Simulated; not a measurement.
# Eigenvalues along a path: TlF

```xyz
2
Lattice="-2.0084 2.0084 2.8499 2.0084 -2.0084 2.8499 2.0084 2.0084 -2.8499" Properties=species:S:1:pos:R:3 pbc="T T T"
Tl    0.0000    0.0000    0.0000
F     0.0000    0.0000    2.8499
```

The cell comes from a relaxation on PAW files under the same functional, begun from a database entry that needn't be the ground state.

All numbers are PBE results (with spin–orbit coupling) from the program, with a Γ-centred 11×11×11 k mesh, Fermi–Dirac smearing of 0.02 eV, no spin polarisation. Methods: LAPW: all electrons, basis error target 0.5 meV/atom.

This run: spin-orbit coupling on.

Path points, in fractions of the reciprocal vectors: Γ (0.000, 0.000, 0.000), X (0.000, 0.000, 0.500), P (0.250, 0.250, 0.250), N (0.000, 0.500, 0.000), M (0.500, 0.500, -0.500), S (0.374, 0.626, -0.374), S0 (-0.374, 0.374, 0.374). The distance column jumps between branches of the path. Levels in eV from the valence-band top; bands 23 to 48, counted from the lowest band of the run. The gap is 2.08 eV, the pressure -0.16 GPa.

```
# k(1/Å) point b23 b24 b25 b26 b27 b28 b29 b30 b31 b32 b33 b34 b35 b36 b37 b38 b39 b40 b41 b42 b43 b44 b45 b46 b47 b48
0.000 Γ -20.66 -20.66 -10.62 -10.62 -10.62 -10.62 -8.48 -8.48 -8.41 -8.41 -8.41 -8.41 -4.62 -4.62 -2.24 -2.24 -2.15 -2.15 -2.15 -2.15 7.51 7.51 10.25 10.25 10.28 10.28
0.277 - -20.65 -20.65 -10.62 -10.62 -10.61 -10.61 -8.47 -8.47 -8.42 -8.42 -8.40 -8.40 -4.64 -4.64 -2.25 -2.25 -2.18 -2.18 -1.79 -1.79 6.67 6.67 8.73 8.73 9.38 9.38
0.553 - -20.63 -20.63 -10.61 -10.61 -10.59 -10.59 -8.46 -8.46 -8.42 -8.42 -8.37 -8.37 -4.47 -4.47 -2.35 -2.35 -2.27 -2.27 -1.24 -1.24 4.94 4.94 7.26 7.26 8.30 8.30
0.830 - -20.61 -20.61 -10.60 -10.60 -10.55 -10.55 -8.46 -8.46 -8.37 -8.37 -8.32 -8.32 -3.89 -3.89 -2.48 -2.48 -2.39 -2.39 -1.57 -1.57 3.97 3.97 6.59 6.59 7.66 7.66
1.106 X -20.61 -20.61 -10.60 -10.60 -10.53 -10.53 -8.46 -8.46 -8.34 -8.34 -8.29 -8.29 -3.17 -3.17 -2.54 -2.54 -2.44 -2.44 -2.42 -2.42 3.85 3.85 6.40 6.40 7.47 7.47
1.244 - -20.61 -20.61 -10.60 -10.60 -10.53 -10.53 -8.46 -8.46 -8.34 -8.34 -8.30 -8.30 -3.14 -3.14 -2.89 -2.89 -2.52 -2.52 -1.93 -1.93 3.88 3.88 6.17 6.17 7.13 7.13
1.382 - -20.60 -20.60 -10.60 -10.60 -10.54 -10.54 -8.45 -8.45 -8.36 -8.36 -8.31 -8.31 -3.21 -3.21 -3.05 -3.05 -2.58 -2.58 -1.40 -1.40 3.97 3.97 5.69 5.69 6.56 6.56
1.519 - -20.60 -20.60 -10.60 -10.60 -10.55 -10.55 -8.44 -8.44 -8.39 -8.39 -8.31 -8.31 -3.41 -3.41 -2.93 -2.93 -2.67 -2.67 -0.97 -0.97 4.07 4.07 5.28 5.28 6.06 6.06
1.657 P -20.60 -20.60 -10.60 -10.60 -10.55 -10.55 -8.42 -8.42 -8.41 -8.41 -8.32 -8.32 -3.47 -3.47 -2.83 -2.83 -2.76 -2.76 -0.80 -0.80 4.13 4.13 5.13 5.13 5.86 5.86
1.853 - -20.60 -20.60 -10.60 -10.60 -10.56 -10.56 -8.44 -8.44 -8.41 -8.41 -8.33 -8.33 -3.83 -3.83 -2.70 -2.70 -2.48 -2.48 -0.69 -0.69 3.78 3.78 5.06 5.06 6.41 6.41
2.048 - -20.60 -20.60 -10.61 -10.61 -10.57 -10.57 -8.47 -8.47 -8.41 -8.41 -8.35 -8.35 -4.28 -4.28 -2.43 -2.43 -2.16 -2.16 -0.40 -0.40 3.01 3.01 5.55 5.55 7.08 7.08
2.244 - -20.60 -20.60 -10.62 -10.62 -10.59 -10.59 -8.50 -8.50 -8.42 -8.42 -8.37 -8.37 -4.57 -4.57 -2.11 -2.11 -2.01 -2.01 -0.11 -0.11 2.35 2.35 6.28 6.28 7.58 7.58
2.439 N -20.60 -20.60 -10.63 -10.63 -10.59 -10.59 -8.52 -8.52 -8.43 -8.43 -8.37 -8.37 -4.67 -4.67 -1.98 -1.98 -1.96 -1.96 0.00 0.00 2.08 2.08 6.59 6.59 7.94 7.94
2.679 - -20.61 -20.61 -10.63 -10.63 -10.59 -10.59 -8.50 -8.50 -8.44 -8.44 -8.37 -8.37 -4.69 -4.69 -2.01 -2.01 -1.99 -1.99 -0.58 -0.58 3.06 3.06 6.84 6.84 8.19 8.19
2.918 - -20.63 -20.63 -10.62 -10.62 -10.60 -10.60 -8.47 -8.47 -8.45 -8.45 -8.39 -8.39 -4.70 -4.70 -2.10 -2.10 -2.06 -2.06 -1.38 -1.38 4.94 4.94 7.58 7.58 8.88 8.88
3.157 - -20.65 -20.65 -10.62 -10.62 -10.61 -10.61 -8.47 -8.47 -8.42 -8.42 -8.40 -8.40 -4.66 -4.66 -2.19 -2.19 -2.12 -2.12 -1.95 -1.95 6.80 6.80 8.89 8.89 9.76 9.76
3.396 Γ -20.66 -20.66 -10.62 -10.62 -10.62 -10.62 -8.48 -8.48 -8.41 -8.41 -8.41 -8.41 -4.62 -4.62 -2.24 -2.24 -2.15 -2.15 -2.15 -2.15 7.51 7.51 10.25 10.25 10.28 10.28
3.672 - -20.65 -20.65 -10.61 -10.61 -10.61 -10.61 -8.47 -8.47 -8.42 -8.42 -8.40 -8.40 -4.64 -4.64 -2.26 -2.26 -2.18 -2.18 -1.79 -1.79 6.66 6.66 8.73 8.73 9.41 9.41
3.947 - -20.63 -20.63 -10.61 -10.61 -10.59 -10.59 -8.46 -8.46 -8.42 -8.42 -8.37 -8.37 -4.46 -4.46 -2.36 -2.36 -2.27 -2.27 -1.25 -1.25 4.92 4.92 7.28 7.28 8.33 8.33
4.223 - -20.61 -20.61 -10.60 -10.60 -10.55 -10.55 -8.46 -8.46 -8.37 -8.37 -8.32 -8.32 -3.89 -3.89 -2.48 -2.48 -2.39 -2.39 -1.59 -1.59 3.95 3.95 6.61 6.61 7.69 7.69
4.498 M -20.61 -20.61 -10.60 -10.60 -10.53 -10.53 -8.46 -8.46 -8.34 -8.34 -8.29 -8.29 -3.16 -3.16 -2.54 -2.54 -2.44 -2.44 -2.43 -2.43 3.83 3.83 6.42 6.42 7.50 7.50
4.597 - -20.61 -20.61 -10.60 -10.60 -10.53 -10.53 -8.46 -8.46 -8.34 -8.34 -8.30 -8.30 -3.15 -3.15 -2.81 -2.81 -2.47 -2.47 -2.10 -2.10 3.84 3.84 6.28 6.28 7.33 7.33
4.695 - -20.61 -20.61 -10.60 -10.60 -10.54 -10.54 -8.46 -8.46 -8.34 -8.34 -8.31 -8.31 -3.14 -3.14 -3.09 -3.09 -2.43 -2.43 -1.73 -1.73 3.89 3.89 5.86 5.86 7.15 7.15
4.794 - -20.60 -20.60 -10.60 -10.60 -10.54 -10.54 -8.46 -8.46 -8.35 -8.35 -8.33 -8.33 -3.42 -3.42 -3.03 -3.03 -2.36 -2.36 -1.36 -1.36 3.94 3.94 5.30 5.30 7.08 7.08
4.892 S -20.60 -20.60 -10.60 -10.60 -10.55 -10.55 -8.46 -8.46 -8.36 -8.36 -8.34 -8.34 -3.68 -3.68 -2.93 -2.93 -2.27 -2.27 -1.00 -1.00 3.92 3.92 4.84 4.84 7.08 7.08
6.241 S0 -20.60 -20.60 -10.60 -10.60 -10.55 -10.55 -8.46 -8.46 -8.36 -8.36 -8.34 -8.34 -3.68 -3.68 -2.93 -2.93 -2.27 -2.27 -1.00 -1.00 3.92 3.92 4.84 4.84 7.08 7.08
6.533 - -20.61 -20.61 -10.61 -10.61 -10.58 -10.58 -8.47 -8.47 -8.41 -8.41 -8.36 -8.36 -4.29 -4.29 -2.61 -2.61 -2.03 -2.03 -0.41 -0.41 3.39 3.39 5.18 5.18 7.36 7.36
6.826 - -20.62 -20.62 -10.62 -10.62 -10.60 -10.60 -8.46 -8.46 -8.45 -8.45 -8.38 -8.38 -4.61 -4.61 -2.35 -2.35 -1.98 -1.98 -1.00 -1.00 4.51 4.51 6.52 6.52 8.16 8.16
7.119 - -20.65 -20.65 -10.62 -10.62 -10.61 -10.61 -8.47 -8.47 -8.43 -8.43 -8.40 -8.40 -4.66 -4.66 -2.22 -2.22 -2.10 -2.10 -1.82 -1.82 6.51 6.51 8.48 8.48 9.40 9.40
7.411 Γ -20.66 -20.66 -10.62 -10.62 -10.62 -10.62 -8.48 -8.48 -8.41 -8.41 -8.41 -8.41 -4.62 -4.62 -2.24 -2.24 -2.15 -2.15 -2.15 -2.15 7.51 7.51 10.25 10.25 10.28 10.28
```

Cost: the run behind this (2 atoms in its input) needed 5.2 min on one thread of Arm Neoverse V1, with a peak memory of 0.83 GiB. The command was `dft run input.yaml --threads 1 --pin off --max-ram 2048MiB --backend cpu --events-out ev --progress --plain --runs-dir out`. The host was shared with other jobs. The program was a development build.
